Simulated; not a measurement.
A plane-wave DFT run (scalar-relativistic PAW potentials unless the input names others): input and command.

```yaml
crystal:
  lattice:
    - [0.0, 2.8810826409, 2.8810826409]
    - [2.8810826409, 0.0, 2.8810826409]
    - [2.8810826409, 2.8810826409, 0.0]
  atoms:
    - { symbol: Ta, position: [0.0, 0.0, 0.0] }
    - { symbol: As, position: [0.25, 0.25, 0.25] }
basis:
  ecutwfc: "80 eV"
kpoints:
  mp_grid: { grid: [16, 16, 16] }
hamiltonian:
  xc: r2scan
scf:
  occupations: { method: gaussian, width: 0.1 }
  max_iter: 60
output:
  forces: true
  eigenvalues: true
  stress: true
relax:
  adjacent_minimum: "off"
  f_tol: 0.01
  max_steps: 80
  cell: { stress_tol: 0.05 }
```

```bash
dft run input.yaml --threads 1 --pin off --max-ram 3072MiB --backend cpu --events-out ev --progress --plain --runs-dir out
```

Abridged log:
```
Basis set: ecut = 80 eV, 65 PW (Γ), exchange–correlation on 48×48×48 points (64 copies of the dense FFT grid, shifted against one another)
Bands: 18, of which v1, the nominal top of the filled ones, is band 14 counted from 1 (13 counted from 0)
Symmetry: 24 space group operations
k-points: 145 of 4096 (time reversal used)
SCF iter   1: F=—  HF=-14561.374483 eV  |F-HF|=—  |Δ(HF+E_count)|=         —  Δρ=6.10e-1  dr2=1.15e2  dr2_τ=9.72e0  ethr=1.77e-3  ⟨swp⟩=3.8  Hψ=11666  notcnv=0
SCF iter   2: F=—  HF=-14433.506511 eV  |F-HF|=—  |Δ(HF+E_count)|=    1.28e2  Δρ=1.64e-1  dr2=1.59e1  dr2_τ=9.17e-1  ethr=1.77e-3  ⟨swp⟩=4.9  Hψ=9419  notcnv=0  defer=3
SCF iter   3: F=—  HF=-14424.551592 eV  |F-HF|=—  |Δ(HF+E_count)|=    8.95e0  Δρ=1.57e-2  dr2=2.15e-1  dr2_τ=4.31e-2  ethr=1.77e-3  ⟨swp⟩=3.6  Hψ=7654  notcnv=0  defer=2
SCF iter   4: F=—  HF=-14424.524862 eV  |F-HF|=—  |Δ(HF+E_count)|=   2.67e-2  Δρ=3.72e-3  dr2=1.04e-2  dr2_τ=4.08e-4  ethr=7.67e-4  ⟨swp⟩=2.1  Hψ=4582  notcnv=0  defer=2
SCF iter   5: F=—  HF=-14424.522083 eV  |F-HF|=—  |Δ(HF+E_count)|=   2.78e-3  Δρ=7.64e-4  dr2=5.98e-4  dr2_τ=6.59e-6  ethr=3.72e-5  ⟨swp⟩=2.1  Hψ=3282  notcnv=0  defer=2
SCF iter   6: F=—  HF=-14424.521857 eV  |F-HF|=—  |Δ(HF+E_count)|=   2.26e-4  Δρ=1.12e-4  dr2=1.20e-5  dr2_τ=1.60e-7  ethr=2.14e-6  ⟨swp⟩=2.0  Hψ=3225  notcnv=0  defer=2
SCF iter   7: F=—  HF=-14424.521853 eV  |F-HF|=—  |Δ(HF+E_count)|=   3.74e-6  Δρ=6.59e-6  dr2=2.96e-8  dr2_τ=1.24e-9  ethr=3.57e-10  ⟨swp⟩=5.2  Hψ=12007  notcnv=0
SCF iter   8: F=-14424.521853 eV  HF=-14424.521853 eV  |F-HF|=3.82e-10  |Δ(HF+E_count)|=   9.26e-9  Δρ=1.04e-6  dr2=9.04e-10  dr2_τ=6.56e-12  ethr=1.06e-10  ⟨swp⟩=1.4  Hψ=6361  notcnv=0
the search or the solves at the SCF's close seem to have found levels that the self-consistency loop had missed (the run counts 2). By its estimate they hold under 1e-12 electrons; where the run keeps them, the occupations were computed again with them
SCF 1 converged in 8 iterations: F = -14424.521853 eV  dr2 = 9.04e-10
relax step   1: F+E_penalty+E_count = -14424.52185277 eV  Δ(F+E_penalty+E_count) = +0.000e0 eV  max|allowed force component| = 1.156e-16 eV/Å  Δτ_max = 0.0000 Å  P = -8.248 GPa  Ω = 47.830 Å³  (8 SCF iters, dr2 threshold 1.00e-7 eV, accepted)
Crystal: 2 atoms, lattice volume = 42.459 Å³
Initial density: handed on by an earlier stage of this run
Initial wavefunctions: those handed on with the density
   ...
SCF iter   5: F=-14422.168872 eV  HF=-14422.168872 eV  |F-HF|=1.82e-11  |Δ(HF+E_count)|=  7.28e-12  Δρ=9.78e-9  dr2=7.78e-14  dr2_τ=1.47e-15  ethr=1.00e-12  ⟨swp⟩=4.0  Hψ=7917  notcnv=0
SCF 80 converged in 5 iterations: F = -14422.168872 eV  dr2 = 7.78e-14
relax step  80: F+E_penalty+E_count = -14422.16887200 eV  Δ(F+E_penalty+E_count) = -8.142e-3 eV  max|allowed force component| = 6.780e-17 eV/Å  Δτ_max = 0.0000 Å  P = -0.007 GPa  Ω = 47.795 Å³  energy of the carried Pulay correction = -1.099e0 eV  (5 SCF iters, accepted)
SCF iter   1: F=—  HF=-14423.715842 eV  |F-HF|=—  |Δ(HF+E_count)|=         —  Δρ=1.99e-3  dr2=1.43e-3  dr2_τ=2.34e-5  ethr=5.03e-6  ⟨swp⟩=1.8  Hψ=14217  notcnv=0
SCF iter   2: F=—  HF=-14423.714818 eV  |F-HF|=—  |Δ(HF+E_count)|=   1.02e-3  Δρ=7.12e-4  dr2=3.51e-4  dr2_τ=2.02e-5  ethr=5.03e-6  ⟨swp⟩=2.9  Hψ=4476  notcnv=0
SCF iter   3: F=—  HF=-14423.714670 eV  |F-HF|=—  |Δ(HF+E_count)|=   1.48e-4  Δρ=9.10e-5  dr2=6.49e-6  dr2_τ=1.02e-6  ethr=1.25e-6  ⟨swp⟩=2.0  Hψ=3198  notcnv=0
SCF iter   4: F=—  HF=-14423.714666 eV  |F-HF|=—  |Δ(HF+E_count)|=   3.75e-6  Δρ=2.64e-5  dr2=7.15e-7  dr2_τ=7.33e-9  ethr=2.32e-8  ⟨swp⟩=2.0  Hψ=3296  notcnv=0
SCF iter   5: F=—  HF=-14423.714665 eV  |F-HF|=—  |Δ(HF+E_count)|=   1.20e-6  Δρ=1.57e-6  dr2=2.59e-9  dr2_τ=2.02e-11  ethr=2.55e-9  ⟨swp⟩=2.0  Hψ=3180  notcnv=0
SCF iter   6: F=—  HF=-14423.714665 eV  |F-HF|=—  |Δ(HF+E_count)|=   1.09e-9  Δρ=1.82e-7  dr2=2.36e-11  dr2_τ=3.89e-13  ethr=9.25e-12  ⟨swp⟩=2.0  Hψ=3229  notcnv=0
SCF iter   7: F=-14423.714665 eV  HF=-14423.714665 eV  |F-HF|=0.00e0  |Δ(HF+E_count)|=  7.28e-12  Δρ=1.60e-8  dr2=1.21e-13  dr2_τ=4.04e-15  ethr=1.00e-12  ⟨swp⟩=4.0  Hψ=7877  notcnv=0
SCF 81 converged in 7 iterations: F = -14423.714665 eV  dr2 = 1.21e-13
Step failed. What follows is not a result of the run: it is the report of the last solve that finished, which converged after 7 SCF iterations.
Free energy (F): -14423.714665 eV
Harris-Foulkes:  -14423.714665 eV  (|F-HF|=0.00e0)
Internal energy: -14423.698818 eV  (E = F + TS)
E sigma→0 (E₀):  -14423.706741 eV
Entropy (-TS):   -0.015847 eV (-7.924 meV/atom)
Fermi energy:    11.814344 eV
--- Forces (eV/Å), atoms counted from 1 ---
  atom   1  Ta     0.00000000     0.00000000     0.00000000
  atom   2  As     0.00000000     0.00000000     0.00000000
--- Stress (GPa, compression-positive) ---
        5.102343       0.000000       0.000000
        0.000000       5.102343       0.000000
        0.000000       0.000000       5.102343
  P = ⅓ Tr σ = 5.1023 GPa (51.023 kbar)
End of that report.
this run last wrote the structure of step 81 to <dir>
Error: variable-cell relaxation did not converge after 81 `relax_step` rows, as none of its last 35 fresh-basis SCF(s) at a relaxed cell met both thresholds with a finite energy. The last misses `relax.cell.stress_tol`: largest allowed force component 7.21e-17 eV/Å (`relax.f_tol` 1.00e-2 eV/Å), stress off the target on the free part of the cell 5.10e0 GPa (`relax.cell.stress_tol` 5.00e-2 GPa), F+E_penalty+E_count -14423.71466462 eV. The closest is row 32, whose structure comes with this error. Larger ratio of force or stress to its threshold at each such SCF whose figures are numbers: 14.575,  ...
  cell:  # Å, volume = 47.7677 Å³
    - [0.0, 2.87983758, 2.87983758]
    - [2.87983758, 0.0, 2.87983758]
    - [2.87983758, 2.87983758, 0.0]
  atoms:
    - { symbol: Ta, position: [0.0, 0.0, 0.0] }
    - { symbol: As, position: [0.25, 0.25, 0.25] }
```

**Question.** What should be changed?

**Answer.** The fault is a cutoff far too low (basis.ecutwfc: 500 → "80 eV", the first being the value of the sound run). Setting it back cures it. The log, from which this was withheld above, says: «Warning: basis.ecutwfc = 80 eV is below the records' recommended 500 eV, and the density's cutoff is lower with it unless basis.ecutrho_ratio is high enough to keep the records' density cutoff: compare with a run at a higher cutoff» The run stopped without converging. A reference run from the same start on usual settings converged, and the end of its own relaxation has pressure -0.04 GPa, largest force 0.000 eV/Å, no gap on the mesh.

Time: 93 s on 1 thread of AMD EPYC 9R45 96-Core Processor (Zen 5), on a shared host, peak memory 0.34 GiB.